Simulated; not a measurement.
BeTe built on the zincblende prototype, relaxed with r2SCAN. It is cubic, F-43m (No. 216); a = 5.657 Å in the conventional setting, 22.63 Å³ an atom. Be has 4 Te at 2.45 Å; Te has 4 Be at 2.45 Å.

The axes x, y and z are those of this cell:
```yaml
crystal:
  lattice:
    - [0.00000, 2.82862, 2.82862]
    - [2.82862, 0.00000, 2.82862]
    - [2.82862, 2.82862, 0.00000]
  atoms:
    - { symbol: Be, position: [0.00000, 0.00000, 0.00000] }
    - { symbol: Te, position: [0.25000, 0.25000, 0.25000] }
```

Unstrained: With PBE the valence top lies at Γ and the conduction bottom at X, 2.020 eV higher; the smallest vertical gap, at Γ, is 3.639 eV. r2SCAN gives an indirect gap of 2.375 eV, from Γ to X; the least direct gap is 4.040 eV at Γ. The HSE06 gap is indirect, 2.695 eV (Γ to X), below the direct gap of 4.482 eV at Γ. Meshes: PBE 8×8×8, r2SCAN 8×8×8, HSE06 6×6×6. Strains are changes of length per length, and xy shears are angles. After each strain the atoms were relaxed again with r2SCAN within the symmetry that the strain leaves, so tilts or polar shifts that break it weren't tested; points keep the names that they have in the unstrained zone. Calculated for a static, non-magnetic cell.

(1) Apply xy shear, engineering strain (angle) +2.05 %. How far does the gap move, against the unstrained cell?

(2) Estimate what uniaxial -4.82 % along x, other directions held does to the gap.

(3) One strain changed the r2SCAN stress by xx -1.49, yy -1.49, zz -4.50 GPa (compression positive) and the gap by -0.072 eV (PBE), -0.079 eV (r2SCAN), -0.075 eV (HSE06). Which kind of strain was it, and roughly how large?

Results:

(1) PBE: the gap goes from 2.020 to 1.917 eV (-0.103 eV); with r2SCAN the top three valence levels at Γ, degenerate before, become 1+1+1 from the top over 160 meV. r2SCAN: the gap goes from 2.375 to 2.262 eV (-0.113 eV). HSE06: the gap goes from 2.695 to 2.586 eV (-0.109 eV). The r2SCAN energy rises by 1.6 meV an atom.

(2) PBE: the gap goes from 2.020 to 1.509 eV (-0.511 eV); with r2SCAN the top three valence levels at Γ, degenerate before, become 1+2 from the top over 261 meV. r2SCAN: the gap goes from 2.375 to 1.845 eV (-0.530 eV). HSE06: the gap goes from 2.695 to 2.160 eV (-0.535 eV). The r2SCAN energy rises by 17.3 meV an atom.

(3) Uniaxial +4.71 % along z, other directions held. The pattern of the stress gives the kind; the size needs the stiffness, so it is an estimate.

No spin-orbit coupling is included; it can move band edges with weight on the heavy atoms by tenths of an eV.

The meshes of the hybrids are coarse, so their gaps aren't converged to the digits shown.

The splittings at Γ are without spin-orbit coupling, which regroups them where it is of like size or larger.

Wall time of the runs with 2 atoms in the input: PBE single point (4 runs), 1.4 to 2 s each; r2SCAN single point (4 runs), 2.5 to 3.7 s each; HSE06 single point (4 runs), 30 to 55 s each. They ran on 4 threads of Arm Neoverse N1 (where recorded). Launch command of the longest: `dft run input.yaml --threads 4 --pin off --max-ram 4608MiB --backend cpu --events-out ev --progress --plain --runs-dir out`. The times give a sense of scale, and aren't a controlled comparison. Some hosts were shared, so the times are rough. The program was a development build.
